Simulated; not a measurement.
A trial cell of In₂TeS, before relaxation:

```
In Te S
1.0
     3.98906    0.00000    0.00000
    -1.99453    3.45462    0.00000
     0.00000    0.00000    7.92914
In Te S
2 1 1
Direct
  0.00000 0.00000 0.25573
  0.00000 0.00000 0.74427
  0.00000 0.00000 0.00000
  0.00000 0.00000 0.50000
```

Theory: DFT PBE, scalar-relativistic, plane waves, PAW. Cutoff 420 eV, Gaussian smearing, Γ-centred meshes. Cell and atoms relax first on a coarse mesh and then on a finer one. In between, the cell is made exact in the group found at 0.06 Å. In metals the finer mesh still leaves noise of several meV/atom or more. The steps can't lower the symmetry of their start. No spin polarisation.

A guess keeps its type if space group and coordination stay and the shape of the cell changes little (axis ratios within about 15 %, angles within 6°); the volume may change.

Q: Does it keep its structure type, or change into something else?

A: It doesn't keep its type. The symmetry stays P6/mmm (No. 191). The volume per atom shrinks by 3.5 %, from 27.3 to 26.4 Å³. The shortest distance goes from 1.94 Å (In–S) to 2.63 Å (In–S). The ratio c/a of the conventional cell changes by a factor of 1.85. Counting neighbours within 15 % of an atom's shortest distance, the start has In 2, S 2, Te 2 and the end In 1, S 2, Te 8. In detail, at the end In is surrounded by 1 S at 2.63 Å, 6 In at 3.21 Å and 1 Te at 3.28 Å; around Te lie 6 Te at 3.21 Å and 2 In at 3.28 Å; S has 2 In at 2.63 Å and 6 S at 3.21 Å.

```cif
data_structure
_symmetry_space_group_name_H-M 'P6/mmm'
_symmetry_Int_Tables_number 191
_cell_length_a 3.2116
_cell_length_b 3.2116
_cell_length_c 11.8059
_cell_angle_alpha 90.000
_cell_angle_beta 90.000
_cell_angle_gamma 120.000
_cell_volume 105.45
loop_
_atom_site_label
_atom_site_type_symbol
_atom_site_symmetry_multiplicity
_atom_site_Wyckoff_symbol
_atom_site_fract_x
_atom_site_fract_y
_atom_site_fract_z
_atom_site_occupancy
In1 In 2 e 0.00000 0.00000 0.27744 1
Te1 Te 1 a 0.00000 0.00000 0.00000 1
S1 S 1 b 0.00000 0.00000 0.50000 1
```

The last run used an 18×18×4 mesh (in the run's order of axes) for its 4-atom cell and Gaussian smearing of 0.10 eV. Spin–orbit coupling, which can matter for Te, is left out. Symmetry constrained the relaxation, so the result can be a saddle point. Another cell of In2TeS relaxed alike, in P4/mmm, lies 0.43 eV/atom lower, so this cell isn't the stable form at this level.

Wall times with 4 atoms in the input, where recorded: PBE single point, 1.4 s; PBE cell relaxation (3 runs), 27 to 51 s each. They ran on one thread of AMD EPYC 9R45 (Zen 5). Launch command: `dft run input.yaml --threads 1 --pin off --max-ram 2560MiB --backend cpu --events-out ev --progress --plain --runs-dir out`. Each time covers all that its run computed. The hosts were shared, and the program was a development build.
